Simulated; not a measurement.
Base run

Input (lattice in Å, positions in fractions of it)
```yaml
crystal:
  lattice:
    - [0, 2.38, 2.38]
    - [2.38, 0, 2.38]
    - [2.38, 2.38, 0]
  atoms:
    - { symbol: Lu, position: [0, 0, 0] }
    - { symbol: "N", position: [0.5, 0.5, 0.5] }
kpoints:
  mp_grid: { grid: [6, 6, 6] }
hamiltonian:
  xc: pbe
  pseudopotentials:
    kind: all_electron
    nuclear_model: point
    lapw: { basis_error: "0.25 meV" }
scf:
  occupations: { method: fermi_dirac, width: 0.02 }
  convergence: { dr2_threshold: "1e-9 eV" }
  max_iter: 300
output:
  forces: true
  stress: true
  eigenvalues: true
```

All numbers below come from PBE, all-electron LAPW, point nucleus.

It gives a pressure of 0.05 GPa.

Question: What changes with a first-order correction from the scalar-relativistic equation to Dirac's equation for the inner shells Lu 4p, Lu 4d and those below them?

Answer: The pressure rises by 0.04 GPa.

The k-mesh is modest, so these values aren't fully converged in k.
